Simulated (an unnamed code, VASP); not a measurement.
## WSe3 in VASP and in the unnamed code

The input INCAR:

```
PREC = Accurate
ENCUT = 600
EDIFF = 1E-6
ISMEAR = 0
SIGMA = 0.1
LREAL = F
LASPH = T
NELM = 100
ALGO = Normal
ISIF = 3
LWAVE = F
LCHARG = F
GGA = PS
IBRION = 2
NSW = 100
EDIFFG = -0.05
```

KPOINTS

```
regular mesh
0
Gamma
  4 4 4
```

Contents of POSCAR:

```
WSe3
1.0
    5.1764384600      0.0000000000      0.0000000000
    0.0000000000      5.1764384600      0.0000000000
    0.0000000000      0.0000000000      5.1764384600
W Se
1 3
Direct
    0.0000000000      0.0000000000      0.0000000000
    0.0000000000      0.0000000000      0.5000000000
    0.0000000000      0.5000000000      0.0000000000
    0.5000000000      0.0000000000      0.0000000000
```

Input for the unnamed code:

```yaml
crystal:
  lattice:
    - [5.17643846, 0.0, 0.0]
    - [0.0, 5.17643846, 0.0]
    - [0.0, 0.0, 5.17643846]
  atoms:
    - { symbol: W, position: [0.0, 0.0, 0.0] }
    - { symbol: Se, position: [0.0, 0.0, 0.5] }
    - { symbol: Se, position: [0.0, 0.5, 0.0] }
    - { symbol: Se, position: [0.5, 0.0, 0.0] }
basis:
  ecutwfc: 420
kpoints:
  mp_grid: { grid: [4, 4, 4] }
hamiltonian:
  xc: pbesol
scf:
  occupations: { method: gaussian, width: 0.1 }
output:
  forces: true
  stress: true
  eigenvalues: true
relax:
  adjacent_minimum: "off"
  f_tol: 0.05
  max_steps: 80
  cell: { stress_tol: 0.5 }
```

The cell comes from a database or a generator and needn't be the stable form of this composition.

Alike in both runs: task relaxation of cell and atoms; functional PBEsol; k mesh 4 × 4 × 4; occupations gaussian, width 0.1 eV; no spin polarisation.

```csv
,VASP,unnamed code
version,VASP 6.6.1,unnamed code
potentials or method,"VASP PAW PBE potentials, release 64 (W_sv, Se)","scalar-relativistic, plane waves, PAW"
plane-wave cutoff (eV),600,420
valence electrons in the cell,32,62
```

```tsv
	VASP	unnamed code	unnamed code less VASP
gap on the k mesh at the Fermi level, each at its own relaxed structure (eV)	none	none	-
relaxed volume (Å³/atom)	29.26	29.18	-0.084
relaxed cell length with the largest relative difference (Å)	4.892	4.887	-0.0047
energy change over the relaxation (meV/atom)	-191	-195	-4.5
```

A gap of «none» marks a metal or a gap that the smearing closes. The two sets of potentials don't hold the same shells in valence.

Caveats: the volume moved by over 15 % (VASP); the PAW data sets were made with another functional, which shifts forces and pressure a little (VASP). The runs have no spin-orbit coupling, so splittings on W are missing.

Cost of the runs:

|  | VASP | unnamed code |
| --- | --- | --- |
| wall time | not given | 9.5 s |
| run on | 1 core | 2 threads |
| processor | AMD EPYC 9R45 (Zen 5) | Arm Neoverse V1 |
| launch command | `mpirun -np 1 vasp_std > vasp.out` | `dft run input.yaml --threads 2 --pin off --max-ram 6144MiB --backend cpu --events-out ev --progress --plain --runs-dir out` |

Each run was timed once on a host shared with other jobs, which can slow it. The unnamed code's time covers its whole relaxation, of 5 steps. The unnamed code was a development build.
